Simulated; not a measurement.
An input:

```yaml
crystal:
  lattice:
    - [2.6819131264, 0.0, 0.0]
    - [-1.3409565632, 2.3226048982, 0.0]
    - [0.0, 0.0, 4.8076872355]
  atoms:
    - { symbol: V, position: [0.3333333333, 0.6666666667, 0.25] }
    - { symbol: V, position: [0.6666666667, 0.3333333333, 0.75] }
hamiltonian:
  xc: pbe
  pseudopotentials:
    kind: paw
    paw:
      V: "pseudopotentials/V.paw"
basis:
  ecutwfc: 420
  fft_grid_basis: typed
kpoints:
  mp_grid: { grid: [16, 16, 8], shift: [0, 0, 0] }
magnetization:
  spin_polarized: false
scf:
  occupations: { method: fermi_dirac, width: 0.1 }
  lower_state_search: "off"
output:
  stress: true
```

and its output:

```
Engine: dft, x86_64-unknown-linux-gnu
Pseudopotentials: kind: paw
Pseudopotential: V, paw, valence charge 13, recommended cutoff 420 eV (normal) 
Functional definition: PBE
  parameter kappa = 0.804
  parameter beta = 0.06672455060314922
  exchange = pbe_x(kappa = kappa, mu = beta*pi^2/3)
  correlation = pbe_c(beta = beta)
Crystal: 2 atoms, lattice volume = 29.947 Å³
Basis set: ecut = 420 eV, 575 PW (Γ)
Bands: 17, of which v1, the nominal top of the filled ones, is band 13 counted from 1 (12 counted from 0)
Symmetry: 24 space group operations
Space group: P63/mmc (ITA 194), of the structure as read, at distance tolerance 3.1e-5 Å
k-points: 150 of 2048
Non-local potential: V, projectors of the file, l = 0: 3, l = 1: 2, l = 2: 3, l = 3: 1
PAW form: soft (Blöchl's): semilocal exchange-correlation on the pseudo side does not see the compensation charge
PAW one-centre angular grid: V, 590 points (default); XC on 64 Gauss nodes
Initial density: superposition of atomic densities (neutral atoms: chi_scale 0, normalization atom), corrected by the library's trained network
Initial wavefunctions: pseudopotential atomic-orbital guess
Functional: x = pbe(κ = 0.804, μ = 0.2195149727645171), c = pbe(β = 0.06672455060314922)
SCF iter   1: F=—  HF=-5824.290082 eV  |F-HF|=—  |Δ(HF+E_count)|=         —  Δρ=4.68e-3  dr2=4.29e-3  ethr=1.77e-3  ⟨swp⟩=3.7  Hψ=9350  notcnv=0
SCF iter   2: F=—  HF=-5824.289360 eV  |F-HF|=—  |Δ(HF+E_count)|=   7.21e-4  Δρ=2.33e-3  dr2=1.25e-3  ethr=1.65e-5  ⟨swp⟩=1.0  Hψ=3751  notcnv=0
SCF iter   3: F=—  HF=-5824.289091 eV  |F-HF|=—  |Δ(HF+E_count)|=   2.69e-4  Δρ=4.58e-4  dr2=3.04e-5  ethr=4.79e-6  ⟨swp⟩=2.0  Hψ=3179  notcnv=0
SCF iter   4: F=—  HF=-5824.289080 eV  |F-HF|=—  |Δ(HF+E_count)|=   1.13e-5  Δρ=6.03e-5  dr2=7.31e-7  ethr=1.17e-7  ⟨swp⟩=2.7  Hψ=4587  notcnv=0
SCF iter   5: F=—  HF=-5824.289080 eV  |F-HF|=—  |Δ(HF+E_count)|=   5.19e-7  Δρ=3.83e-5  dr2=3.19e-7  ethr=2.81e-9  ⟨swp⟩=2.0  Hψ=4571  notcnv=0
SCF iter   6: F=-5824.289080 eV  HF=-5824.289080 eV  |F-HF|=2.65e-9  |Δ(HF+E_count)|=   1.19e-8  Δρ=3.40e-6  dr2=1.90e-9  ethr=3.85e-10  ⟨swp⟩=2.0  Hψ=9810  notcnv=0
SCF 1 converged in 6 iterations: F = -5824.289080 eV  dr2 = 1.90e-9
SCF converged after 6 iterations
Free energy (F): -5824.289080 eV
Harris-Foulkes:  -5824.289080 eV  (|F-HF|=2.65e-9)
Internal energy: -5824.159123 eV  (E = F + TS)
E sigma→0 (E₀):  -5824.224102 eV
Entropy (-TS):   -0.129957 eV (-64.978 meV/atom)
Fermi energy:    14.921510 eV
--- Per-component energies (eV) ---
  E_band       = -338.775953
  E_kinetic    = 667.859805
  E_local      = -1945.595956  (includes V_loc(G=0)·N_el)
  E_nonlocal   = -91.044002
  E_hartree    = 876.279209
  E_xc         = -259.103059
  E_vxc        = -328.297035  (∫ρ·V_xc dr)
  E_paw        = -2224.729855  (= ΣΔE_a)
  E_vpaw       = -394.255921  (= ΣTr[D̂ρ^β])
  E_aug_tail   = 0.000542  (compensation charges beyond the density's cutoff)
  E_ewald      = -2847.825808
  E_smearing   = -0.129957  (= −TS)
  E_closure    = 0.000000  (closes the sum)
  Σ components = -5824.289080   (vs F -5824.289080, Δ=0.00e0)
--- Stress (GPa, compression-positive) ---
      -11.431882      -0.000000      -0.000000
        0.000000     -11.431882      -0.000000
       -0.000000      -0.000000     -11.149742
  P = ⅓ Tr σ = -11.3378 GPa (-113.378 kbar)
```

Time and hardware: the PBE equation of state behind this (2 atoms in its input) took 5 s of wall time on one thread (processor not recorded). The program was a development build.
